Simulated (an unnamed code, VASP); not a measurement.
# Cross-check of TiC214 between VASP and the unnamed code

One calculation is typed for both programs; each brings its own data sets. How far apart do they land? The cell is taken from a series of runs on this material, whose earlier steps may have relaxed, scaled, displaced or heated it; both programs get it as it stands.

Method: plane waves, with VASP 6.6.1 beside it; LDA, in the unnamed code.

### Step 1. The structure

The cell holds 215 atoms: 214 C and 1 Ti. Its edges and angles: a = 10.595 Å, b = 10.595 Å, c = 10.595 Å, α = 90.0°, β = 90.0°, γ = 90.0°. It derives from C (C (Fd-3m)). Nearest the centre at fractional (0.375, 0.375, 0.375): Ti215 at 0.30 Å, C16 at 1.95 Å, C105 at 1.99 Å, C106 at 2.00 Å, C31 at 2.08 Å, C78 at 2.08 Å, C107 at 2.09 Å, C40 at 2.61 Å. The cell carries charge −1.

### Step 2. The unnamed code: single point, LDA

The unnamed code runs on its default PAW (the set named soft_2) files.

A single point takes one fixed geometry, so differences don't come from the geometry; what else differs is listed under the comparison.

input.yaml

```yaml
crystal:
  checkpoint: "../qm1_M1.relax_smeared.run"
  host: checkpoint
total_charge: -1
basis:
  ecutwfc: 420
  xc_grid: 2
hamiltonian:
  xc: lda
kpoints:
  mp_grid: { grid: [1, 1, 1] }
magnetization:
  spin_polarized: true
  initial_magnetization: 1
  spin_locking: { lock_magnetization: hard }
scf:
  occupations: { method: fermi_dirac, width: 0.01 }
  max_iter: 80
output:
  forces: true
  eigenvalues: true
  charged_corrections:
    epsilon: 5.84
    static_epsilon: 5.84
    defect_position: [0.375, 0.375, 0.375]
  eigenstates: { localisation: true }
  populations: true
  efg: {}
  band_densities: [{ bands: [v1, v1] }, { bands: [c1, c1] }]
  write_density: true
  write_potential: true
  volumetric_format: npy
  elf: true
checkpoint:
  write: "../qm1_M1.point.run"
  compress: false
  write_wavefunctions: false
  write_every: 100000
```

Launch:

```
$ dft run input.yaml --threads 12 --pin off --max-ram 56524MiB --backend cuda --events-out ev --progress --plain --runs-dir out
```

What it wrote:

```text
crystal.checkpoint: the structure is that of <dir>, a `relax` run, at its step 21: its result, under lda at a charge of -1 e; 215 atoms read, 0 with a starting moment; no density is read with it (chec [...]
Engine: dft, aarch64-unknown-linux-gnu
[...]
Pseudopotential: C, paw, valence charge 4, recommended cutoff 420 eV (normal), C.paw
Pseudopotential: Ti, paw, valence charge 12, recommended cutoff 420 eV (normal), Ti.paw
Functional definition: SPW92
[...]
Crystal: 215 atoms, lattice volume = 1189.395 Å³
Basis set: ecut = 420 eV, 23127 PW (Γ), exchange–correlation on 144×144×144 points (8 copies of the dense FFT grid, shifted against one another)
Bands: 650, of which v1, the nominal top of the filled ones, is band 435 counted from 1 (434 counted from 0)
[...]
preconditioner: auto → Resta (q_TF=auto, 2.589 Å⁻¹)  ε∞=4.3  [insulator: Δε(μ)=0.032 eV  Ē_g=17.366 eV  σ=0.010 eV  W_gap=0.67  n_scr=364 (ndim 8)  ℏωp=31.7 eV  f_vac=0.000  D(μ)=27.56/eV (n_scr^D=170 [...]
spin=Collinear: Resta preconditioning applied to the charge; magnetization (m = ρ↑ − ρ↓) channel mixes plain (no charge-response kernel on spin).
[...]
SCF iter   4: F=—  HF=-54428.496614 eV  |F-HF|=—  |Δ(HF+E_count)|=    1.63e1  Δρ=1.23e-2 (↑9.73e-3 ↓1.23e-2)  dr2=1.99e1  dr2_m=5.20e-2  M=1.000 μB ∫|m|=1.075 μB  β_m=0.51  ethr=3.10e-3  ⟨swp⟩=3.0  Hψ [...]
SCF iter   5: F=—  HF=-54427.079396 eV  |F-HF|=—  |Δ(HF+E_count)|=    1.42e0  Δρ=6.40e-3 (↑5.51e-3 ↓6.40e-3)  dr2=3.38e0  dr2_m=2.93e-2  M=1.000 μB ∫|m|=1.074 μB  β_m=0.66  ethr=2.29e-3  ⟨swp⟩=2.0  Hψ [...]
[...]
SCF 1 converged in 14 iterations: F = -54426.783960 eV  dr2 = 8.11e-9
[...]
SCF converged after 14 iterations
[...]
spilling = 0.003283 (of n_electrons = 869.000000)
--- Band densities, each state counted as filled ---
[...]
```

It took 9.1 s on 1 × NVIDIA GB200 with 12 threads of Arm Neoverse V2, shared host; peak memory 1.9 GiB.

### Step 3. VASP: single point, LDA

The same cell, functional (in two slightly different forms), mesh and smearing now go to VASP, with its own data sets.

Lines of VASP's logs that name or quote its potential files are left out.

INCAR

```
SYSTEM = TiC214
PREC = Accurate
ENCUT = 520
EDIFF = 1E-06
NELM = 200
ISMEAR = -1
SIGMA = 0.01
LREAL = Auto
ALGO = Normal
GGA = PW92
NELECT = 869
NBANDS = 585
ISPIN = 2
MAGMOM = 0 -0 -0 -0 0 0 0 0 -0 0 0 -0 -0 0 0 -0 0 0 0 0 -0 -0 -0 -0 0 -0 0 -0 0 0 0.04 0 0 0 0 0 0 -0 -0 0.01 0 0 -0 0.01 0 0 0 -0 0 0 -0 0 0 0 0 0 0 0 0.01 -0 0 -0 -0 0 0 0 0 0 -0 0 -0 0 0 0 -0 -0 0 0.04 0 0 0 0 0 0 0 -0 -0 0.01 0 -0 0 0.01 0 0 0 -0 -0 -0 -0 -0 0 0 0 0 0.11 0.11 -0 -0 -0 -0 0 0 0 0 -0 -0 -0 -0 0 0 -0 0 0 0 -0 0 0 0 0 0 -0 -0 -0 -0 0.01 0 0 0 0 0 0 -0 0 -0 0 0 0 0 0 0 0 0.01 0 -0 0 -0 -0 0 0 0 0 0 -0 -0 0 0 0 -0 0 0 0 -0 0 0 0 0 0 0 -0 -0 -0 -0 0.01 0 0 0 0 0 0 -0 -0 -0 -0 0 0 0 0 -0 -0 0 0 0 -0 -0 -0 0 0 0 0 0 -0 0 0 -0 0.06
LASPH = .TRUE.
LMAXMIX = 4
LORBIT = 11
LWAVE = .FALSE.
LCHARG = .FALSE.
ISIF = 2
NUPDOWN = 1
GGA_COMPAT = .FALSE.
```

POSCAR

```
TiC214
1.0
   10.5951880973      0.0000000000      0.0000000000
    0.0000000000     10.5951880973      0.0000000000
    0.0000000000      0.0000000000     10.5951880973
C Ti
214 1
Direct
    0.0003089589      0.9999151204      0.0004812400
    0.0006663587      0.1667050570      0.1675208179
[... 3 atom lines left out ...]
    0.0842309403      0.2501849877      0.2508964996
    0.2505805669      0.0838327375      0.2508991524
    0.2499414741      0.2495484973      0.0835386550
[... 3 atom lines left out ...]
    0.1694233427      0.1690286019      0.3354227481
[... 3 atom lines left out ...]
    0.2498153135      0.2494215483      0.4237037921
[... 10 atom lines left out ...]
    0.1650707030      0.3333564611      0.1655550140
[... 3 atom lines left out ...]
    0.2392335437      0.4228697615      0.2415445081
[... 1 atom line left out ...]
    0.0004334510      0.3332510170      0.3338935201
[... 1 atom line left out ...]
    0.1662411321      0.3325170425      0.5023046807
    0.1642467526      0.5010239070      0.3322483779
    0.0833681956      0.4163357534      0.4173864757
[... 1 atom line left out ...]
    0.2484064130      0.4168700479      0.5856385456
    0.2497630973      0.5828232607      0.4173952665
[... 18 atom lines left out ...]
    0.1659369206      0.6669308825      0.5004078646
[... 14 atom lines left out ...]
    0.3337540335      0.1646694983      0.1655524507
[... 3 atom lines left out ...]
    0.4232538844      0.2388380154      0.2415590008
[... 2 atom lines left out ...]
    0.3336467762      0.0000348894      0.3338979016
    0.3329110572      0.1658486380      0.5023064417
[... 1 atom line left out ...]
    0.5014205403      0.1638491111      0.3322492779
    0.4167312026      0.0829706314      0.4173876898
    0.4172636899      0.2480175341      0.5856296183
[... 1 atom line left out ...]
    0.5832176956      0.2493713413      0.4173897345
[... 8 atom lines left out ...]
    0.3331556523      0.3327597840      0.0001297466
    0.3318923151      0.5008311885      0.1649937570
    0.5012232404      0.3315035534      0.1650003198
[... 1 atom line left out ...]
    0.4163751441      0.4159811451      0.0828799082
    0.4189884750      0.5855237177      0.2500828943
    0.5859192317      0.4185898591      0.2500813908
[... 1 atom line left out ...]
    0.3275233718      0.5016172526      0.5058862327
    0.5020134240      0.3271311969      0.5058742611
    0.5109962412      0.5105953480      0.3300310731
    0.4160045063      0.5815148871      0.5825263099
    0.5819054197      0.4156095776      0.5825201767
    0.5863634010      0.5859688286      0.4169734453
    0.3330827459      0.3326878872      0.6676428806
[... 2 atom lines left out ...]
    0.4995659835      0.4991716197      0.6663630249
    0.4165382917      0.4161411361      0.7502327973
[... 11 atom lines left out ...]
    0.3338860934      0.6667711820      0.3341164146
[... 1 atom line left out ...]
    0.5002804691      0.6662591025      0.5002372552
[... 1 atom line left out ...]
    0.4170630657      0.7497781794      0.4172100019
[... 20 atom lines left out ...]
    0.6673252630      0.1655419915      0.5004033140
[... 22 atom lines left out ...]
    0.6671664556      0.3334894843      0.3341130573
    0.6666513473      0.4998845901      0.5002352735
[... 2 atom lines left out ...]
    0.7501718013      0.4166692745      0.4172095260
[... 35 atom lines left out ...]
    0.3831164062      0.3827570444      0.3488310100
```

KPOINTS

```
Automatic mesh
0
Gamma
1 1 1
0 0 0
```

PAW data sets: C and Ti_sv (LDA family, release 64).

Launch:

```
$ export OMP_NUM_THREADS=3
$ mpirun -np 1 vasp_gam
```

What it wrote:

```text
[banner, memory and clock lines left out]
running    1 mpi-ranks, on    1 nodes
[...]
Offloading initialized ...    1 GPUs detected
[...]
|                                                                             |
|               ----> ADVICE to this user running VASP <----                  |
|                                                                             |
|     You enforced a specific xc type in the INCAR file but a different       |
|     [... a line on the potential file left out ...]
|     I HOPE YOU KNOW WHAT YOU ARE DOING!                                     |
|                                                                             |

 LDA part: xc-table for (Slater(with rela. corr.)+PW92), standard interpolation
 POSCAR, INCAR and KPOINTS ok, starting setup
[...]
entering main loop
       N       E                     dE             d eps       ncg     rms          rms(c)
DAV:   1     0.647043093273E+04    0.64704E+04   -0.52694E+05  2340   0.157E+03
DAV:   2    -0.157466141989E+04   -0.80451E+04   -0.75239E+04  3052   0.369E+02
DAV:   3    -0.223395694125E+04   -0.65930E+03   -0.64777E+03  2909   0.104E+02
DAV:   4    -0.225611265750E+04   -0.22156E+02   -0.22031E+02  3080   0.198E+01
DAV:   5    -0.225693488214E+04   -0.82222E+00   -0.82118E+00  3648   0.365E+00BRMIX: very serious problems
 the old and the new charge density differ
 old charge density:   868.00000 new  869.00000
    0.650E+01
DAV:   6    -0.218143222096E+04    0.75503E+02   -0.73715E+01  3040   0.121E+01    0.364E+01
DAV:   7    -0.216116269569E+04    0.20270E+02   -0.74546E+01  3200   0.128E+01    0.183E+01
DAV:   8    -0.215747213054E+04    0.36906E+01   -0.91362E+00  3264   0.522E+00    0.691E+00
DAV:   9    -0.215731452520E+04    0.15761E+00   -0.24416E+00  3760   0.225E+00    0.364E+00
[...]
DAV:  15    -0.215722941096E+04   -0.55930E-06   -0.50117E-05  3016   0.105E-02    0.166E-02
DAV:  16    -0.215722941084E+04    0.11923E-06   -0.15418E-05  2928   0.511E-03    0.563E-03
DAV:  17    -0.215722941102E+04   -0.18011E-06   -0.13071E-06  2168   0.172E-03
   1 F= -.21572294E+04 E0= -.21572294E+04  d E =-.616472E-10  mag=     1.0000
```

From OUTCAR (step 3):

```text
 magnetization (x)
# of ion       s       p       d       tot
------------------------------------------
    1        0.000   0.000   0.000   0.000
    2       -0.000  -0.000   0.000  -0.000
    3       -0.000  -0.000   0.000  -0.000
    4       -0.000  -0.000   0.000  -0.000
    5       -0.000   0.000   0.000   0.000
    6        0.000   0.000   0.000   0.001
[...]
213       -0.000   0.000   0.000   0.000
  214       -0.000  -0.000   0.000  -0.000
  215       -0.001   0.037   0.071   0.107
--------------------------------------------------
tot          0.066   0.537   0.071   0.673
```

The run ends at a pressure of 5.33 GPa, with forces up to 0.044 eV/Å.

### Step 4. Comparison

Known differences besides the potentials themselves: VASP starts from the moments at which the unnamed code ended; the two LDA forms differ slightly; the cutoff is 420 eV in the unnamed code and 520 eV in VASP (PREC = Accurate, projectors in real space); VASP's log shows a relativistic correction to its local exchange, the unnamed code's none; site moments are counted in spheres of each program's own size. Total energies have different zeros and are not compared.

Compared:

```
                             quantity  unnamed  VASP  difference
total moment, fixed by the input (μB)    1.00  1.00        0.00
                  moment on C106 (μB)    0.11  0.15       -0.03
                  moment on C105 (μB)    0.11  0.15       -0.03
                 moment on Ti215 (μB)    0.06  0.11       -0.05
                   moment on C31 (μB)    0.04  0.05       -0.01
                   moment on C78 (μB)    0.04  0.05       -0.01
```

The largest component of a force difference here is 36 meV/Å. The cell carries a charge of -1 e against a uniform background, so its pressure also hangs on how the neutralising background is counted, and in a defect's cell a gap may be the spacing between its levels.

### Step 5. Results

```yaml
difference_in_moment_on_ti215_single_point_lda: -0.048 μB
```

The difference in moment on Ti215 is -0.048 μB (single point, LDA). How closely two codes agree says nothing of how well the functional describes the real material.

[Lines on the potential files, build, host, timing and source positions are cut from VASP's logs without a mark.]

[Logs are printed without paths, hosts, clocks, repeated set-up lines and the standing remarks that a program may print on its own settings, such as how far it seeks lower states.]

[Hosts, paths, dates, database ids (printed as entryN), source tags and the programs' standing remarks are cut or masked in the printed files.]

[VASP runs that did not converge can be left out without a line of their own.]
